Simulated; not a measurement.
# Run, HfSiSe

Input file of the program:

```yaml
crystal:
  lattice:
    - [3.676959, 0.0, 0.0]
    - [0.0, 3.676959, 0.0]
    - [0.0, 0.0, 8.356724]
  atoms:
    - { symbol: Si, position: [0.0, 0.0, 0.0] }
    - { symbol: Si, position: [0.5, 0.5, 0.0] }
    - { symbol: Se, position: [0.0, 0.5, 0.615] }
    - { symbol: Se, position: [0.5, 0.0, 0.385] }
    - { symbol: Hf, position: [0.0, 0.5, 0.269] }
    - { symbol: Hf, position: [0.5, 0.0, 0.731] }
  symmetry: { tolerance: 0.0003 }
kpoints:
  mp_grid: { grid: [7, 7, 3], shift: [0, 0, 0] }
  band_path:
    path:
      - [0.0, 0.0, 0.0]
      - [0.0, 0.5, 0.0]
      - [0.5, 0.5, 0.0]
      - [0.0, 0.0, 0.0]
      - [0.0, 0.0, 0.5]
      - [0.0, 0.5, 0.5]
      - [0.5, 0.5, 0.5]
      - [0.0, 0.0, 0.5]
      - [0.0, 0.5, 0.0]
      - [0.0, 0.5, 0.5]
      - [0.5, 0.5, 0.0]
    npoints: 6
magnetization:
  noncollinear: true
  spin_orbit: true
scf:
  occupations: { method: gaussian, width: 0.0112 }
  lower_state_search: "off"
  max_iter: 200
hamiltonian:
  pseudopotentials: { kind: paw_fr }
  xc: pbesol
basis:
  ecutwfc: 420
  fft_grid_basis: typed
output:
  forces: true
  stress: true
  eigenvalues: true
  bader: true
  populations: true
  elf: true
  write_potential: true
  volumetric_format: npy
  dos:
    e_range: [-12, 8]
    de: 0.05
    projected: { site_lists: { Hf: [Hf], Se: [Se], Si: [Si] } }
    method: { smearing: { sigma: 0.1, scheme: gaussian } }
checkpoint:
  read: saved_state
```

The saved state is an earlier solution for the same cell, perhaps on another mesh. The state carries no moments; the state need not be the lowest.

Parts of the output:

```
SCF iter   1: F=—  Δρ=3.61e-3  dr2=5.80e-3  dr2_m=0.00e0 (ungated)  |M|=0.00e0 ∫|m|=0.00e0 μB
SCF iter   2: F=—  Δρ=2.51e-3  dr2=1.76e-3  dr2_m=0.00e0 (ungated)  |M|=0.00e0 ∫|m|=0.00e0 μB
SCF iter   3: F=—  Δρ=1.01e-3  dr2=2.35e-4  dr2_m=0.00e0 (ungated)  |M|=0.00e0 ∫|m|=0.00e0 μB
SCF iter   4: F=—  Δρ=2.33e-4  dr2=6.07e-5  dr2_m=0.00e0 (ungated)  |M|=0.00e0 ∫|m|=0.00e0 μB
SCF iter   5: F=—  Δρ=6.38e-5  dr2=6.21e-6  dr2_m=0.00e0 (ungated)  |M|=0.00e0 ∫|m|=0.00e0 μB
SCF iter   6: F=—  Δρ=1.97e-5  dr2=1.16e-6  dr2_m=0.00e0 (ungated)  |M|=0.00e0 ∫|m|=0.00e0 μB
SCF iter   7: F=—  Δρ=9.03e-6  dr2=1.60e-7  dr2_m=0.00e0 (ungated)  |M|=0.00e0 ∫|m|=0.00e0 μB
SCF iter   8: F=-43330.2907 eV  Δρ=2.52e-6  dr2=7.60e-9  dr2_m=0.00e0 (ungated)  |M|=0.00e0 ∫|m|=0.00e0 μB
Magnetization: |M| = 0.0000 μB,  M = (+0.0000, +0.0000, +0.0000) μB
Absolute magnetization: 0.0000 μB (∫|m|)
  site 0: m = (+0.0000, +0.0000, +0.0000) μB, |m| = 0.0000 μB  (R = 1.07 Å)
  site 1: m = (+0.0000, +0.0000, +0.0000) μB, |m| = 0.0000 μB  (R = 1.07 Å)
  site 2: m = (+0.0000, +0.0000, +0.0000) μB, |m| = 0.0000 μB  (R = 1.14 Å)
  site 3: m = (+0.0000, +0.0000, +0.0000) μB, |m| = 0.0000 μB  (R = 1.14 Å)
  site 4: m = (+0.0000, +0.0000, +0.0000) μB, |m| = 0.0000 μB  (R = 1.14 Å)
  site 5: m = (+0.0000, +0.0000, +0.0000) μB, |m| = 0.0000 μB  (R = 1.14 Å)
Free energy (F): -43330.2907 eV
Harris-Foulkes:  -43330.2907 eV  (|F-HF|=2.98e-9)
Internal energy: -43330.2901 eV  (E = F + TS)
E sigma→0 (E₀):  -43330.2904 eV
Entropy (-TS):   -0.0006 eV (-0.108 meV/atom)
Fermi energy:    15.1961 eV
--- Per-component energies (eV) ---
  E_band       = -740.3161
  E_kinetic    = 1162.0736
  E_local      = -18432.3841  (includes V_loc(G=0)·N_el)
  E_nonlocal   = -3616.3689
  E_hartree    = 8844.2059
  E_xc         = -911.1250
  E_vxc        = -822.6251  (∫ρ·V_xc dr)
  E_paw        = -18380.3711  (= ΣΔE_a)
  E_vpaw       = 3280.5779  (= ΣTr[D̂ρ^β])
  E_aug_tail   = -0.0012  (compensation charges beyond the density's cutoff)
  E_ewald      = -12000.9190
  E_core_change = 4.5996  (= ΣΔE_core)
  E_smearing   = -0.0006  (= −TS)
--- Forces (eV/Å), atoms counted from 1 ---
  atom   1  Si     0.0000     0.0000     0.0000
  atom   2  Si     0.0000     0.0000     0.0000
  atom   3  Se     0.0000     0.0000     0.1882
  atom   4  Se     0.0000     0.0000    -0.1882
  atom   5  Hf     0.0000     0.0000    -1.4138
  atom   6  Hf     0.0000     0.0000     1.4138
--- Stress (GPa, compression-positive) ---
       -7.7485       0.0000       0.0000
        0.0000      -7.7485       0.0000
        0.0000       0.0000     -10.7485
  P = ⅓ Tr σ = -8.7485 GPa (-87.485 kbar)
--- Löwdin populations: 6 sites ---
  site symbol       q [e]
     0     Si      4.1115
     1     Si      4.1115
     2     Se     16.1615
     3     Se     16.1615
     4     Hf     25.5832
     5     Hf     25.5832
  spilling = 0.0031 (of n_electrons = 92.0000)
--- Bader charges: 6 sites ---
  site symbol  charge [e]  shift [e]  m_x [muB]  m_y [muB]  m_z [muB]
     0     Si     -0.5739     0.0000     0.0000     0.0000     0.0000
     1     Si     -0.5739     0.0000     0.0000     0.0000     0.0000
     2     Se     -1.0378     0.0004     0.0000     0.0000     0.0000
     3     Se     -1.0378     0.0004     0.0000     0.0000     0.0000
     4     Hf      1.6117     0.0004     0.0000     0.0000     0.0000
     5     Hf      1.6117     0.0004     0.0000     0.0000     0.0000
```

Origin: a known structure type with other elements, at an estimated volume, so it need not be a known compound.

The run behind this (6 atoms in its input) took 77 s (wall time) on 2 threads (processor not recorded). The program was a development build.
